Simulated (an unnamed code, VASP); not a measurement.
Ni: VASP beside the unnamed code

Contents of INCAR:

```
SYSTEM = Ni
PREC = Accurate
ENCUT = 520
EDIFF = 1E-6
ISMEAR = -1
SIGMA = 0.1
LREAL = .False.
LASPH = .True.
NELM = 60
ALGO = Normal
ISIF = 2
LWAVE = .False.
LCHARG = .False.
GGA = PE
NBANDS = 17
```

File KPOINTS:

```
Automatic mesh
0
Gamma
  12 12 12
  0 0 0
```

Contents of POSCAR:

```
Ni
1.0
    0.0000000000      2.4421748316      2.4421748316
    2.4421748316      0.0000000000      2.4421748316
    2.4421748316      2.4421748316      0.0000000000
Ni
2
Direct
    0.1250000000      0.1250000000      0.1250000000
    0.8750000000      0.8750000000      0.8750000000
```

Input for the unnamed code:

```yaml
crystal:
  lattice:
    - [0.0, 2.4421748316, 2.4421748316]
    - [2.4421748316, 0.0, 2.4421748316]
    - [2.4421748316, 2.4421748316, 0.0]
  atoms:
    - { symbol: Ni, position: [0.125, 0.125, 0.125] }
    - { symbol: Ni, position: [0.875, 0.875, 0.875] }
hamiltonian:
  xc: pbe
  pseudopotentials:
    kind: paw
    paw:
      Ni: "pseudopotentials/Ni.paw"
basis:
  ecutwfc: 420
  fft_grid_basis: typed
kpoints:
  mp_grid: { grid: [12, 12, 12], shift: [0, 0, 0] }
magnetization:
  spin_polarized: false
scf:
  occupations: { method: fermi_dirac, width: 0.1 }
  lower_state_search: "off"
output:
  stress: true
  write_density: true
  write_potential: true
  elf: true
  volumetric_format: npy
```

Alike in both runs: task single point; functional PBE; k mesh 12 × 12 × 12; occupations fermi-dirac, width 0.1 eV; no spin polarisation.

```csv
,VASP,unnamed code
version,VASP 6.6.1,unnamed code
potentials or method,"VASP PAW PBE potentials, release 64 (Ni)","plane waves (420 eV) with PAW, scalar-relativistic"
plane-wave cutoff (eV),520,420
valence electrons in the cell,20,36
```

The unnamed code gave:

- pressure (GPa): 15.8

Task: Estimate VASP's values.

Result: Pressure (GPa): 15.4.

With one functional, cell and mesh, what is left measures potentials, basis and numerics. The two sets of potentials don't hold the same shells in valence.

Caveats: so large a pressure means that the cell lies far from this level's equilibrium, or that cutoff or potentials fall short (VASP); the run has no spin polarisation. Spin polarisation is off, so any magnetic state and its effect on volume and gap are missing.

Cost of the runs:

|  | VASP | unnamed code |
| --- | --- | --- |
| wall time | not given | 5.2 s |
| run on | 1 core | 1 thread |
| processor | Intel Xeon Platinum 8259CL (Skylake/Cascade Lake) | Intel Xeon Platinum 8259CL (Skylake/Cascade Lake) |
| launch command | `mpirun -np 1 vasp_std > vasp.out` | `dft run input.yaml --threads 1 --pin off --max-ram 3584MiB --backend cpu --events-out ev --progress --plain --runs-dir out` |

Each time is that of a single run on a shared host, so it is rough. A run may also have computed things that aren't shown. The unnamed code was a development build.
